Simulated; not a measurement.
# ZrRh: one candidate structure

Where does ZrRh go from the start given, CrB type (Cmcm, No. 63)?

Method: DFT PBE, scalar-relativistic, plane waves, PAW.

## (1) The structure to begin with

It takes space group Cmcm (No. 63, orthorhombic). The conventional cell has a = 3.800 Å, b = 10.027 Å, c = 3.775 Å, α = 90.00°, β = 90.00°, γ = 90.00°. Around Zr (site symmetry m2m) lie 7 Rh at 2.73 to 3.05 Å. Rh (site symmetry m2m) is surrounded by 2 Rh at 2.14 Å.

As a file:

```
Zr Rh
1.0
     1.90012   -5.01350    0.00000
     1.90012    5.01350    0.00000
     0.00000    0.00000    3.77457
Zr Rh
2 2
Direct
  0.85400 0.14600 0.75000
  0.14600 0.85400 0.25000
  0.55000 0.45000 0.75000
  0.45000 0.55000 0.25000
```

## (2) Quick check of gap, pressure and forces

input.yaml reads:

```yaml
crystal:
  lattice:
    - [1.9001241744, -5.0135033116, 0.0]
    - [1.9001241744, 5.0135033116, 0.0]
    - [0.0, 0.0, 3.7745709952]
  atoms:
    - { symbol: Zr, position: [0.854, 0.146, 0.75] }
    - { symbol: Zr, position: [0.146, 0.854, 0.25] }
    - { symbol: Rh, position: [0.55, 0.45, 0.75] }
    - { symbol: Rh, position: [0.45, 0.55, 0.25] }
basis:
  ecutwfc: 420
kpoints:
  mp_grid: { grid: [6, 6, 6] }
hamiltonian:
  xc: pbe
scf:
  occupations: { method: gaussian, width: 0.1 }
  lower_state_search: "off"
output:
  forces: true
  stress: true
  eigenvalues: true
```

Run with:

```console
> dft run input.yaml --threads 1 --pin off --max-ram 2560MiB --backend cpu --events-out ev --progress --plain --runs-dir out
```

The log of the run, shortened:

```text
[...]
SCF converged after 7 iterations
Free energy (F): -21173.123706 eV
[...]
E sigma→0 (E₀):  -21173.112554 eV
Entropy (-TS):   -0.022304 eV (-5.576 meV/atom)
Fermi energy:    17.943680 eV
[...]
--- Forces (eV/Å), atoms counted from 1 ---
  atom   1  Zr     0.00000000     1.49550549     0.00000000
  atom   2  Zr     0.00000000    -1.49550549     0.00000000
  atom   3  Rh     0.00000000    -7.78243468     0.00000000
  atom   4  Rh     0.00000000     7.78243468     0.00000000
[...]
--- Stress (GPa, compression-positive) ---
       10.571899       0.000000       0.000000
        0.000000      20.631709       0.000000
        0.000000       0.000000      57.090302
  P = ⅓ Tr σ = 29.4313 GPa (294.313 kbar)
--- Band table (eV; the first three rows and the last of 52) ---
[...]
```

Run time: 6.7 s. Hardware: 1 thread of Arm Neoverse V2, shared host; peak memory 0.39 GiB.

From the probe: pressure 29.4 GPa, largest force 7.78 eV/Å, gap on this mesh none (metal). With stress or forces this large, a rough relaxation on a coarse mesh goes ahead of the careful one.

## (3) Rough relaxation on the coarse mesh

Changes to input.yaml since step 2:

```diff
@@ -13,3 +13,3 @@
 kpoints:
-  mp_grid: { grid: [6, 6, 6] }
+  mp_grid: { grid: [6, 6, 4] }
 hamiltonian:
@@ -23 +23,6 @@
   eigenvalues: true
+relax:
+  adjacent_minimum: "off"
+  f_tol: 0.04
+  max_steps: 70
+  cell: { stress_tol: 0.4 }
```

Run with:

```console
> dft run input.yaml --threads 1 --pin off --max-ram 2560MiB --backend cpu --events-out ev --progress --plain --runs-dir out
```

The log of the run:

```text
Warning: RAYON_NUM_THREADS=1 ignored (pool sized by the plan → 1); use --threads N
Engine: dft, aarch64-unknown-linux-gnu
Pseudopotentials: kind: paw
Pseudopotential: Zr, paw, valence charge 12, recommended cutoff 420 eV (normal), Zr.paw
Pseudopotential: Rh, paw, valence charge 17, recommended cutoff 420 eV (normal), Rh.paw
Functional definition: PBE
  parameter kappa = 0.804
  parameter beta = 0.06672455060314922
  exchange = pbe_x(kappa = kappa, mu = beta*pi^2/3)
  correlation = pbe_c(beta = beta)
Crystal: 4 atoms, lattice volume = 71.915 Å³
Basis set: ecut = 420 eV, 1367 PW (Γ), exchange–correlation on 72×72×54 points (8 copies of the dense FFT grid, shifted against one another)
Bands: 35, of which v1, the nominal top of the filled ones, is band 29 counted from 1 (28 counted from 0)
Symmetry: 8 space group operations
Space group: Cmcm (ITA 63), of the structure as read, at distance tolerance 4.2e-5 Å
k-points: 39 of 144
Non-local potential: Zr, projectors of the file, l = 0: 3, l = 1: 2, l = 2: 2, l = 3: 2
Non-local potential: Rh, projectors of the file, l = 0: 3, l = 1: 2, l = 2: 2, l = 3: 1
PAW form: soft (Blöchl's): semilocal exchange-correlation on the pseudo side does not see the compensation charge
PAW one-centre angular grid: Zr, 590 points (default); XC on 64 Gauss nodes
PAW one-centre angular grid: Rh, 590 points (default); XC on 64 Gauss nodes
Initial density: superposition of atomic densities (neutral atoms: chi_scale 0, normalization atom), corrected by the library's trained network
Initial wavefunctions: pseudopotential atomic-orbital guess
Functional: x = pbe(κ = 0.804, μ = 0.2195149727645171), c = pbe(β = 0.06672455060314922)
SCF iter   1: F=—  HF=-21173.135810 eV  |F-HF|=—  |Δ(HF+E_count)|=         —  Δρ=7.74e-3  dr2=1.96e-2  ethr=1.77e-3  ⟨swp⟩=4.9  Hψ=4763  notcnv=0
preconditioner: auto → Kerker (q_TF=auto, 2.632 Å⁻¹)  [metal: Δε(μ)=0.011 eV  Ē_g=4.959 eV  σ=0.100 eV  W_gap=0.06  n_scr=26 (ndim 8)  ℏωp=22.3 eV  f_vac=0.000  D(μ)=4.22/eV (n_scr^D=38)]
SCF iter   2: F=—  HF=-21173.134163 eV  |F-HF|=—  |Δ(HF+E_count)|=   1.65e-3  Δρ=4.15e-3  dr2=6.52e-3  ethr=3.38e-5  ⟨swp⟩=1.6  Hψ=1707  notcnv=0
SCF iter   3: F=—  HF=-21173.132922 eV  |F-HF|=—  |Δ(HF+E_count)|=   1.24e-3  Δρ=8.17e-4  dr2=6.11e-4  ethr=1.12e-5  ⟨swp⟩=2.8  Hψ=2259  notcnv=0
SCF iter   4: F=—  HF=-21173.132845 eV  |F-HF|=—  |Δ(HF+E_count)|=   7.71e-5  Δρ=1.89e-4  dr2=2.66e-5  ethr=1.05e-6  ⟨swp⟩=2.1  Hψ=1549  notcnv=0
SCF iter   5: F=—  HF=-21173.132841 eV  |F-HF|=—  |Δ(HF+E_count)|=   3.89e-6  Δρ=7.76e-5  dr2=2.18e-6  ethr=4.58e-8  ⟨swp⟩=2.0  Hψ=1513  notcnv=0
SCF iter   6: F=—  HF=-21173.132841 eV  |F-HF|=—  |Δ(HF+E_count)|=   5.06e-8  Δρ=2.59e-5  dr2=1.72e-7  ethr=3.75e-9  ⟨swp⟩=2.1  Hψ=1906  notcnv=0
SCF iter   7: F=-21173.132841 eV  HF=-21173.132841 eV  |F-HF|=2.27e-9  |Δ(HF+E_count)|=   2.02e-8  Δρ=6.67e-6  dr2=1.49e-8  ethr=1.72e-10  ⟨swp⟩=6.7  Hψ=5082  notcnv=0
SCF 1 converged in 7 iterations: F = -21173.132841 eV  dr2 = 1.49e-8
relax step   1: F+E_penalty+E_count = -21173.13284140 eV  Δ(F+E_penalty+E_count) = +0.000e0 eV  max|allowed force component| = 8.005e0 eV/Å  Δτ_max = 0.0000 Å  P = +29.378 GPa  Ω = 71.915 Å³  (7 SCF iters, dr2 threshold 1.00e-7 eV, accepted)
Crystal: 4 atoms, lattice volume = 77.053 Å³
Basis set: ecut = 420 eV, 1503 PW (Γ), exchange–correlation on 72×72×54 points (8 copies of the dense FFT grid, shifted against one another)
Initial density: handed on by an earlier stage of this run
Initial wavefunctions: those handed on with the density
iter 1 solved again at ethr=1.86e-3 eV; its pass at ethr=3.10e-3 eV (dr2=1.08e0 eV) is discarded
SCF iter   1: F=—  HF=-21175.744522 eV  |F-HF|=—  |Δ(HF+E_count)|=         —  Δρ=3.07e-2  dr2=1.09e0  ethr=1.86e-3  ⟨swp⟩=1.0  Hψ=6997  notcnv=0
preconditioner: auto → Kerker (q_TF=auto, 2.602 Å⁻¹)  [metal: Δε(μ)=0.034 eV  Ē_g=4.365 eV  σ=0.100 eV  W_gap=0.19  n_scr=26 (ndim 8)  ℏωp=21.6 eV  f_vac=0.000  D(μ)=6.07/eV (n_scr^D=68)]
SCF iter   2: F=—  HF=-21175.636249 eV  |F-HF|=—  |Δ(HF+E_count)|=   1.08e-1  Δρ=1.50e-2  dr2=2.40e-1  ethr=1.86e-3  ⟨swp⟩=2.0  Hψ=1506  notcnv=0
SCF iter   3: F=—  HF=-21175.605397 eV  |F-HF|=—  |Δ(HF+E_count)|=   3.09e-2  Δρ=3.70e-3  dr2=9.84e-3  ethr=4.14e-4  ⟨swp⟩=2.0  Hψ=2042  notcnv=0
SCF iter   4: F=—  HF=-21175.603984 eV  |F-HF|=—  |Δ(HF+E_count)|=   1.41e-3  Δρ=6.69e-4  dr2=4.45e-4  ethr=1.70e-5  ⟨swp⟩=2.3  Hψ=1861  notcnv=0
SCF iter   5: F=—  HF=-21175.604000 eV  |F-HF|=—  |Δ(HF+E_count)|=   1.65e-5  Δρ=3.69e-4  dr2=6.76e-5  ethr=7.67e-7  ⟨swp⟩=2.3  Hψ=2044  notcnv=0
SCF iter   6: F=—  HF=-21175.603993 eV  |F-HF|=—  |Δ(HF+E_count)|=   7.01e-6  Δρ=1.38e-4  dr2=5.65e-6  ethr=1.17e-7  ⟨swp⟩=2.3  Hψ=2125  notcnv=0
SCF iter   7: F=-21175.603993 eV  HF=-21175.603993 eV  |F-HF|=3.61e-8  |Δ(HF+E_count)|=   9.73e-8  Δρ=1.85e-5  dr2=2.20e-7  ethr=6.90e-10  ⟨swp⟩=3.8  Hψ=5321  notcnv=0
SCF 2 converged in 7 iterations: F = -21175.603993 eV  dr2 = 2.20e-7
relax step   2: F+E_penalty+E_count = -21175.60399299 eV  Δ(F+E_penalty+E_count) = -2.471e0 eV  max|allowed force component| = 2.583e0 eV/Å  Δτ_max = 0.1814 Å  P = +0.093 GPa  Ω = 77.053 Å³  energy of the carried Pulay correction = -2.378e-3 eV  (7 SCF iters, dr2 threshold 4.00e-7 eV, accepted)
Crystal: 4 atoms, lattice volume = 74.522 Å³
Basis set: ecut = 420 eV, 1479 PW (Γ), exchange–correlation on 72×72×54 points (8 copies of the dense FFT grid, shifted against one another)
iter 1 solved again at ethr=1.85e-3 eV; its pass at ethr=3.10e-3 eV (dr2=1.07e0 eV) is discarded
SCF iter   1: F=—  HF=-21176.454740 eV  |F-HF|=—  |Δ(HF+E_count)|=         —  Δρ=3.33e-2  dr2=1.07e0  ethr=1.85e-3  ⟨swp⟩=1.0  Hψ=6946  notcnv=0
preconditioner: auto → Kerker (q_TF=auto, 2.617 Å⁻¹)  [metal: Δε(μ)=0.050 eV  Ē_g=4.316 eV  σ=0.100 eV  W_gap=0.27  n_scr=26 (ndim 8)  ℏωp=21.9 eV  f_vac=0.000  D(μ)=3.94/eV (n_scr^D=38)]
SCF iter   2: F=—  HF=-21176.250308 eV  |F-HF|=—  |Δ(HF+E_count)|=   2.04e-1  Δρ=1.72e-2  dr2=3.23e-1  ethr=1.85e-3  ⟨swp⟩=2.0  Hψ=1567  notcnv=0
SCF iter   3: F=—  HF=-21176.182655 eV  |F-HF|=—  |Δ(HF+E_count)|=   6.77e-2  Δρ=5.06e-3  dr2=8.70e-3  ethr=5.57e-4  ⟨swp⟩=2.0  Hψ=2194  notcnv=0
SCF iter   4: F=—  HF=-21176.181405 eV  |F-HF|=—  |Δ(HF+E_count)|=   1.25e-3  Δρ=1.38e-3  dr2=1.70e-3  ethr=1.50e-5  ⟨swp⟩=2.0  Hψ=2016  notcnv=0
SCF iter   5: F=—  HF=-21176.181220 eV  |F-HF|=—  |Δ(HF+E_count)|=   1.85e-4  Δρ=5.65e-4  dr2=2.35e-4  ethr=2.93e-6  ⟨swp⟩=2.3  Hψ=1845  notcnv=0
SCF iter   6: F=—  HF=-21176.181186 eV  |F-HF|=—  |Δ(HF+E_count)|=   3.35e-5  Δρ=2.54e-4  dr2=2.97e-5  ethr=4.06e-7  ⟨swp⟩=2.0  Hψ=1864  notcnv=0
SCF iter   7: F=—  HF=-21176.181181 eV  |F-HF|=—  |Δ(HF+E_count)|=   5.75e-6  Δρ=4.94e-5  dr2=1.03e-6  ethr=5.13e-8  ⟨swp⟩=2.0  Hψ=1889  notcnv=0
SCF iter   8: F=-21176.181181 eV  HF=-21176.181181 eV  |F-HF|=2.51e-8  |Δ(HF+E_count)|=   1.07e-7  Δρ=1.07e-5  dr2=5.77e-8  ethr=6.90e-10  ⟨swp⟩=5.4  Hψ=5456  notcnv=0
SCF 3 converged in 8 iterations: F = -21176.181181 eV  dr2 = 5.77e-8
relax step   3: F+E_penalty+E_count = -21176.18118051 eV  Δ(F+E_penalty+E_count) = -5.772e-1 eV  max|allowed force component| = 8.484e-1 eV/Å  Δτ_max = 0.1946 Å  P = +2.021 GPa  Ω = 74.522 Å³  energy of the carried Pulay correction = -1.227e-3 eV  (8 SCF iters, dr2 threshold 4.00e-7 eV, accepted)
[... from here on, the SCF cycles and remarks between the steps are left out ...]
relax step   4: F+E_penalty+E_count = -21176.28219775 eV  Δ(F+E_penalty+E_count) = -1.010e-1 eV  max|allowed force component| = 3.056e-1 eV/Å  Δτ_max = 0.0611 Å  P = +3.443 GPa  Ω = 73.438 Å³  energy of the carried Pulay correction = -7.220e-4 eV  (6 SCF iters, dr2 threshold 4.00e-7 eV, accepted)
relax step   5: F+E_penalty+E_count = -21176.43679535 eV  Δ(F+E_penalty+E_count) = -1.546e-1 eV  max|allowed force component| = 9.403e-2 eV/Å  Δτ_max = 0.0293 Å  P = +1.321 GPa  Ω = 73.860 Å³  energy of the carried Pulay correction = -9.199e-4 eV  (7 SCF iters, dr2 threshold 4.00e-7 eV, accepted)
relax step   6: F+E_penalty+E_count = -21176.52054477 eV  Δ(F+E_penalty+E_count) = -8.375e-2 eV  max|allowed force component| = 1.310e-1 eV/Å  Δτ_max = 0.0134 Å  P = +0.231 GPa  Ω = 73.941 Å³  energy of the carried Pulay correction = -9.576e-4 eV  (6 SCF iters, dr2 threshold 4.00e-7 eV, accepted)
relax step   7: F+E_penalty+E_count = -21176.58543971 eV  Δ(F+E_penalty+E_count) = -6.489e-2 eV  max|allowed force component| = 1.080e-1 eV/Å  Δτ_max = 0.0335 Å  P = +0.325 GPa  Ω = 73.203 Å³  energy of the carried Pulay correction = -6.117e-4 eV  (7 SCF iters, dr2 threshold 4.00e-7 eV, accepted)
relax step   8: F+E_penalty+E_count = -21176.58019037 eV  Δ(F+E_penalty+E_count) = +5.249e-3 eV  max|allowed force component| = 2.278e-1 eV/Å  Δτ_max = 0.0176 Å  P = +1.283 GPa  Ω = 72.100 Å³  energy of the carried Pulay correction = -8.838e-5 eV  (6 SCF iters, dr2 threshold 4.00e-7 eV, rejected (line search))
relax step   9: F+E_penalty+E_count = -21176.60153246 eV  Δ(F+E_penalty+E_count) = -1.609e-2 eV  max|allowed force component| = 2.291e-2 eV/Å  Δτ_max = 0.0157 Å  P = +0.176 GPa  Ω = 72.922 Å³  energy of the carried Pulay correction = -4.792e-4 eV  (8 SCF iters, accepted)
relax step  10: F+E_penalty+E_count = -21176.59793434 eV  Δ(F+E_penalty+E_count) = +3.598e-3 eV  max|allowed force component| = 9.665e-2 eV/Å  Δτ_max = 0.0134 Å  P = -1.452 GPa  Ω = 73.494 Å³  energy of the carried Pulay correction = -7.488e-4 eV  (6 SCF iters, dr2 threshold 4.00e-7 eV, rejected (line search))
relax step  11: F+E_penalty+E_count = -21176.60351428 eV  Δ(F+E_penalty+E_count) = -1.982e-3 eV  max|allowed force component| = 8.587e-3 eV/Å  Δτ_max = 0.0007 Å  P = +0.311 GPa  Ω = 72.777 Å³  energy of the carried Pulay correction = -4.107e-4 eV  (8 SCF iters, accepted)
relax step  12: F+E_penalty+E_count = -21176.62698499 eV  Δ(F+E_penalty+E_count) = -2.347e-2 eV  max|allowed force component| = 9.084e-3 eV/Å  Δτ_max = 0.0000 Å  P = +0.847 GPa  Ω = 72.777 Å³  stress off target by 1.79e0 GPa  SCF on the basis re-selected at this cell (its energy is not comparable with the rows above)  (6 SCF iters)
relax step  13: F+E_penalty+E_count = -21176.63129554 eV  Δ(F+E_penalty+E_count) = -4.311e-3 eV  max|allowed force component| = 1.029e-2 eV/Å  Δτ_max = 0.0032 Å  P = +0.133 GPa  Ω = 73.026 Å³  energy of the carried Pulay correction = -1.120e-4 eV  (6 SCF iters, dr2 threshold 4.00e-7 eV, accepted)
relax step  14: F+E_penalty+E_count = -21176.63176436 eV  Δ(F+E_penalty+E_count) = -4.688e-4 eV  max|allowed force component| = 7.666e-3 eV/Å  Δτ_max = 0.0015 Å  P = -0.011 GPa  Ω = 73.056 Å³  energy of the carried Pulay correction = -1.320e-4 eV  (6 SCF iters, dr2 threshold 4.00e-7 eV, accepted)
iter 1 solved again at ethr=7.02e-8 eV; its pass at ethr=3.10e-3 eV (dr2=4.07e-5 eV) is discarded
SCF iter   1: F=—  HF=-21176.631862 eV  |F-HF|=—  |Δ(HF+E_count)|=         —  Δρ=1.01e-4  dr2=2.25e-7  ethr=7.02e-8  ⟨swp⟩=3.0  Hψ=8172  notcnv=0
preconditioner: auto → Kerker (q_TF=auto, 2.625 Å⁻¹)  [metal: Δε(μ)=0.078 eV  Ē_g=4.364 eV  σ=0.100 eV  W_gap=0.41  n_scr=22 (ndim 8)  ℏωp=22.2 eV  f_vac=0.000  D(μ)=2.15/eV (n_scr^D=12)]
SCF iter   2: F=—  HF=-21176.631869 eV  |F-HF|=—  |Δ(HF+E_count)|=   7.59e-6  Δρ=5.08e-5  dr2=5.25e-8  ethr=3.89e-10  ⟨swp⟩=2.1  Hψ=2236  notcnv=0
iter 3 did not close the SCF: its close was put off for the readings that it lacked (scf_convergence_deferred on its scf_iter line)
SCF iter   3: F=-21176.631874 eV  HF=-21176.631874 eV  |F-HF|=1.19e-8  |Δ(HF+E_count)|=   5.21e-6  Δρ=2.73e-6  dr2=4.65e-10  ethr=9.05e-11  ⟨swp⟩=2.2  Hψ=2504  notcnv=0
iter 4 did not close the SCF: its close was put off for the readings that it lacked (scf_convergence_deferred on its scf_iter line)
SCF iter   4: F=-21176.631874 eV  HF=-21176.631874 eV  |F-HF|=1.46e-11  |Δ(HF+E_count)|=   1.19e-8  Δρ=2.81e-7  dr2=5.17e-11  ethr=1.00e-12  ⟨swp⟩=2.5  Hψ=2401  notcnv=0
iter 5 did not close the SCF: its close was put off for the readings that it lacked (scf_convergence_deferred on its scf_iter line)
SCF iter   5: F=-21176.631874 eV  HF=-21176.631874 eV  |F-HF|=3.64e-12  |Δ(HF+E_count)|=  1.46e-11  Δρ=9.70e-8  dr2=5.68e-12  ethr=1.00e-12  ⟨swp⟩=1.0  Hψ=1365  notcnv=0
iter 6 did not close the SCF: its close was put off for the readings that it lacked (scf_convergence_deferred on its scf_iter line)
SCF iter   6: F=-21176.631874 eV  HF=-21176.631874 eV  |F-HF|=7.28e-12  |Δ(HF+E_count)|=  7.28e-12  Δρ=2.42e-8  dr2=6.90e-13  ethr=1.00e-12  ⟨swp⟩=1.0  Hψ=1365  notcnv=0
SCF iter   7: F=-21176.631874 eV  HF=-21176.631874 eV  |F-HF|=0.00e0  |Δ(HF+E_count)|=  7.28e-12  Δρ=9.46e-9  dr2=2.72e-14  ethr=1.00e-12  ⟨swp⟩=1.0  Hψ=2886  notcnv=0
SCF 15 converged in 7 iterations: F = -21176.631874 eV  dr2 = 2.72e-14
relax step  15: F+E_penalty+E_count = -21176.63187445 eV  Δ(F+E_penalty+E_count) = -1.101e-4 eV  max|allowed force component| = 7.656e-3 eV/Å  Δτ_max = 0.0000 Å  P = -0.014 GPa  Ω = 73.056 Å³  stress off target by 6.57e-2 GPa  SCF on the basis re-selected at this cell (its energy is not comparable with the rows above)  (7 SCF iters)
basis re-selected at this cell: Δ(F+E_penalty+E_count) = -1.101e-4 eV, ΔP = -0.003 GPa vs the last step (what re-selecting the basis moved, of the pressure what is left beyond the Pulay correction that the steps carried, after the strain that the cell walked since its last selection, with what the two solves' SCF thresholds leave and, on support functions, any second-order correction that the steps lacked; it is no measure of the basis error at this ecutwfc). This SCF's stress stands 6.57e-2 GPa from its target on what of the cell is left free (relax.cell.stress_tol is 4.00e-1 GPa) and its largest allowed force component is 7.66e-3 eV/Å (relax.f_tol is 4.00e-2 eV/Å): within both
SCF converged after 7 iterations
Free energy (F): -21176.631874 eV
Harris-Foulkes:  -21176.631874 eV  (|F-HF|=0.00e0)
Internal energy: -21176.621111 eV  (E = F + TS)
E sigma→0 (E₀):  -21176.626493 eV
Entropy (-TS):   -0.010764 eV (-2.691 meV/atom)
Fermi energy:    17.316842 eV
--- Per-component energies (eV) ---
  E_band       = -453.083053
  E_kinetic    = 1815.527422
  E_local      = -5195.660900  (includes V_loc(G=0)·N_el)
  E_nonlocal   = 869.794216
  E_hartree    = 1851.548453
  E_xc         = -768.742781
  E_vxc        = -941.051918  (∫ρ·V_xc dr)
  E_paw        = -13082.643770  (= ΣΔE_a)
  E_vpaw       = -704.790562  (= ΣTr[D̂ρ^β])
  E_aug_tail   = 0.001786  (compensation charges beyond the density's cutoff)
  E_ewald      = -6666.445536
  E_smearing   = -0.010764  (= −TS)
  E_closure    = 0.000000  (closes the sum)
  Σ components = -21176.631874   (vs F -21176.631874, Δ=0.00e0)
--- Forces (eV/Å), atoms counted from 1 ---
  atom   1  Zr    -0.00000000     0.00765567     0.00000000
  atom   2  Zr     0.00000000    -0.00765567    -0.00000000
  atom   3  Rh     0.00000000    -0.00389384    -0.00000000
  atom   4  Rh    -0.00000000     0.00389384     0.00000000
  max |Σ_I F_I| component: 0.00e0 eV/Å
--- Stress (GPa, compression-positive) ---
       -0.065675      -0.000000       0.000000
       -0.000000      -0.010451      -0.000000
        0.000000      -0.000000       0.034586
  P = ⅓ Tr σ = -0.0138 GPa (-0.138 kbar)
--- Band table (eV; the first three rows and the last of 39) ---
  k-point 0: bands = ["-61.0022", "-60.9893", "-31.6490", "-31.6124", "-29.0103", "-28.9432", "-28.9160", "-28.8804", "-28.8567", "-28.8408", "-9.7745", "-9.7552", "-9.5728", "-9.5463", "-9.4675", "-9.4243", "10.8260", "12.7518", "12.8751", "13.2816", "13.3682", "14.4014", "14.8872", "15.0275", "15.2653", "15.6070", "15.8351", "16.0820", "17.6112", "18.2686", "18.5942", "18.9525", "19.4011", "19.6071", "20.1294"]
  k-point 1: bands = ["-61.0003", "-60.9912", "-31.6486", "-31.6229", "-28.9974", "-28.9630", "-28.8934", "-28.8811", "-28.8542", "-28.8430", "-9.7523", "-9.7432", "-9.6176", "-9.5752", "-9.4648", "-9.4343", "11.4602", "12.7778", "12.9954", "13.5742", "14.0253", "14.7118", "14.7469", "14.9705", "15.0627", "15.7469", "15.7528", "15.7738", "17.0749", "17.9515", "18.4404", "18.5009", "19.2115", "19.3369", "19.6235"]
  k-point 2: bands = ["-60.9957", "-60.9957", "-31.6408", "-31.6408", "-28.9792", "-28.9792", "-28.8808", "-28.8808", "-28.8485", "-28.8485", "-9.7202", "-9.7202", "-9.6436", "-9.6436", "-9.4533", "-9.4533", "12.7690", "12.7690", "13.4224", "13.4224", "14.1615", "14.1615", "15.1114", "15.1114", "15.3338", "15.3338", "15.9018", "15.9018", "16.8108", "16.8108", "18.5417", "18.5417", "18.9307", "18.9307", "19.3567"]
  k-point 38: bands = ["-60.9957", "-60.9957", "-31.6495", "-31.6495", "-28.9647", "-28.9647", "-28.8816", "-28.8816", "-28.8485", "-28.8485", "-9.8293", "-9.8293", "-9.5629", "-9.5629", "-9.4511", "-9.4511", "13.3753", "13.3753", "13.9482", "13.9482", "14.0735", "14.0735", "14.6895", "14.6895", "14.8190", "14.8190", "15.7105", "15.7105", "16.8167", "16.8167", "17.9968", "17.9968", "19.6458", "19.6458", "19.7586"]
--- Relaxed structure (13 steps of the walk, 11 accepted, 2 SCFs on fresh bases) ---
  F+E_penalty+E_count = -21176.63187445 eV   max|allowed force component| = 7.656e-3 eV/Å   (the final SCF, on the basis selected at the relaxed cell)
  cell:  # Å, volume = 73.0561 Å³
    - [1.6153756993885662, -5.044832991179895, 0.0]
    - [1.6153756993885662, 5.044832991179895, 0.0]
    - [0.0, 0.0, 4.48235240095838]
  atoms:
    - { symbol: Zr, position: [0.860383000464843, 0.13961699953515666, 0.75] }
    - { symbol: Zr, position: [0.13961699953515666, 0.860383000464843, 0.25] }
    - { symbol: Rh, position: [0.59303710817273, 0.40696289182726986, 0.75] }
    - { symbol: Rh, position: [0.40696289182726986, 0.59303710817273, 0.25] }
```

Run time: 85 s. Hardware: 1 thread of Arm Neoverse V2, shared host; peak memory 0.39 GiB.

Step by step:

| step | energy from step 1 (eV/cell) | largest force component (eV/Å) | pressure (GPa) | volume (Å³) |
| --- | --- | --- | --- | --- |
| 1 | 0.0000 | 8.0047 | 29.38 | 71.92 |
| 2 | -2.4712 | 2.5827 | 0.09 | 77.05 |
| 3 | -3.0483 | 0.8484 | 2.02 | 74.52 |
| 4 | -3.1494 | 0.3056 | 3.44 | 73.44 |
| 5 | -3.3040 | 0.0940 | 1.32 | 73.86 |
| 6 | -3.3877 | 0.1310 | 0.23 | 73.94 |
| 7 | -3.4526 | 0.1080 | 0.32 | 73.20 |
| 8 | -3.4473 | 0.2278 | 1.28 | 72.10 |
| 9 | -3.4687 | 0.0229 | 0.18 | 72.92 |
| 10 | -3.4651 | 0.0966 | -1.45 | 73.49 |
| 11 | -3.4707 | 0.0086 | 0.31 | 72.78 |
| 12 | -3.4941 | 0.0091 | 0.85 | 72.78 |
| 13 | -3.4985 | 0.0103 | 0.13 | 73.03 |
| 14 | -3.4989 | 0.0077 | -0.01 | 73.06 |
| 15 | -3.4990 | 0.0077 | -0.01 | 73.06 |

Step 1 is the start. Steps 12, 15 each repeat the geometry before them on a plane-wave basis chosen anew, so the energy can jump there without any move. Steps 8, 10 were tried and not accepted.

Lengths and angles in the start's conventional setting:

|  | before | after | change |
| --- | --- | --- | --- |
| a (Å) | 3.800 | 3.231 | -15.0 % |
| b (Å) | 10.027 | 10.090 | +0.6 % |
| c (Å) | 3.775 | 4.482 | +18.8 % |
| volume (Å³/atom) | 17.98 | 18.26 | +1.6 % |
| shortest distance (Å) | 2.137 | 2.697 | +26.2 % |
| space group (0.01 Å) | Cmcm | Cmcm | same |

The run keeps the 8 symmetry operations of the start, so it could not have lowered the symmetry.

[end of part 1 of 2]
